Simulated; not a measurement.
**CrB-type ThAs**

Method: PBE, scalar-relativistic; no spin polarisation; PAW, 420 eV, 10×10×8 k-mesh, Gaussian smearing of 0.05 eV. The datasets are the program's generated set soft_2.

```
CELL_PARAMETERS angstrom
1.96876 -5.77832 0.00000
1.96876 5.77832 0.00000
0.00000 0.00000 4.57199
ATOMIC_POSITIONS crystal
Th 0.87207 0.12793 0.25000
Th 0.12793 0.87207 0.75000
As 0.61085 0.38915 0.25000
As 0.38915 0.61085 0.75000
```

This is a trial structure; measured cells of the compound in the Crystallography Open Database are in space group Fm-3m (rock salt).

The cell is relaxed to zero pressure at this level.

The cell has space group Cmcm (read at 0.01 Å). In it the stress is -0.06, 0.00, -0.12, 0.00, 0.00, 0.00 GPa, so the shape isn't fully relaxed, and the largest force component 0.006 eV/Å. Each change below starts from this cell, without further relaxation. Stress is in GPa, positive in compression, in the order xx, yy, zz, yz, xz, xy; energies are counted from the cell above and are free energies with the smearing's entropy, which match forces and stress in a metal.

Problem. What happens when atom 2 (Th) is moved by 0.20 Å along y?

Solution. The energy changes by 111.8 meV per cell, and the force on it along the shift is -1.086 eV/Å (−F/u = 5.43 eV/Å²). Stress: -0.03, -0.30, 1.14, 0.00, 0.00, 0.00.
```tsv
atom	Fx (eV/Å)	Fy	Fz
Th1	0.000	0.440	0.000
Th2	0.000	-1.086	0.000
As3	0.000	0.127	0.000
As4	0.000	0.519	0.000
```

Problem. What happens when atom 4 (As) is moved by 0.12 Å along y?

Solution. The energy changes by 35.7 meV per cell, and the force on it along the shift is -0.628 eV/Å (−F/u = 5.23 eV/Å²). Stress: -0.01, 1.60, -0.20, 0.00, 0.00, 0.00.
| atom | Fx (eV/Å) | Fy | Fz |
| --- | --- | --- | --- |
| Th1 | 0.000 | 0.094 | 0.000 |
| Th2 | 0.000 | 0.448 | 0.000 |
| As3 | 0.000 | 0.087 | 0.000 |
| As4 | 0.000 | -0.628 | 0.000 |

Problem. What stress follows from an engineering strain of -2 % in yz, atoms carried along?

Solution. -0.05, 0.00, -0.11, 0.47, 0.00, 0.00 GPa; the energy changes by 3.0 meV per cell.
```tsv
atom	Fx (eV/Å)	Fy	Fz
Th1	0.000	0.005	0.015
Th2	0.000	-0.005	-0.015
As3	0.000	-0.005	-0.029
As4	0.000	0.005	0.029
```
The change of the stress over the strain gives a clamped-atom stiffness of about 23 GPa for this component.
In a harmonic crystal the energy would rise by V(½Cε² − σ₀ε), with σ₀ the stress of the unstrained cell, = 3.0 meV, which matches.

Problem. A single strain component, atoms carried along, gave the stress 1.03, 0.69, 1.57, 0.00, 0.00, 0.00. Which component, and about how large?

Solution. An engineering strain of -1 % in zz; the energy changes by 4.6 meV per cell.

Problem. All atoms and the cell are disturbed at random:
```
CELL_PARAMETERS angstrom
1.92523 -5.71502 -0.01330
1.97283 5.73124 -0.03379
-0.05467 -0.00811 4.57004
ATOMIC_POSITIONS crystal
Th 0.89941 0.16219 0.25452
Th 0.10514 0.85935 0.74895
As 0.62444 0.39001 0.25173
As 0.37101 0.58844 0.74480
```
Give the energy change, the stress and the forces.

Solution. 226.0 meV per cell; stress 2.64, 2.79, 3.74, 0.05, 2.77, -0.04 GPa.
| atom | Fx (eV/Å) | Fy | Fz |
| --- | --- | --- | --- |
| Th1 | -1.114 | -0.503 | -0.543 |
| Th2 | 0.554 | -0.336 | 0.211 |
| As3 | -0.538 | 0.664 | -0.198 |
| As4 | 1.098 | 0.174 | 0.530 |

Problem. All atoms and the cell are disturbed at random:
```
CELL_PARAMETERS angstrom
1.91991 -5.76909 -0.01839
2.03057 5.80680 -0.00850
-0.03122 0.00391 4.55459
ATOMIC_POSITIONS crystal
Th 0.85889 0.12461 0.25153
Th 0.10624 0.85363 0.74832
As 0.64335 0.41104 0.24771
As 0.39152 0.61071 0.75243
```
Give the energy change, the stress and the forces.

Solution. 134.6 meV per cell; stress 0.32, 0.97, 1.10, -0.10, 1.21, -0.35 GPa.
| atom | Fx (eV/Å) | Fy | Fz |
| --- | --- | --- | --- |
| Th1 | 0.193 | -0.489 | 0.019 |
| Th2 | 1.045 | -0.140 | 0.084 |
| As3 | -0.966 | 0.486 | -0.047 |
| As4 | -0.272 | 0.143 | -0.056 |

These numbers lack spin–orbit coupling.

Run times: 7 timed runs behind this (PBE single point; inputs of 4 atoms) needed 15 to 73 s of wall time each (median 23 s), on 2 threads (processor not recorded). The program was a development build.
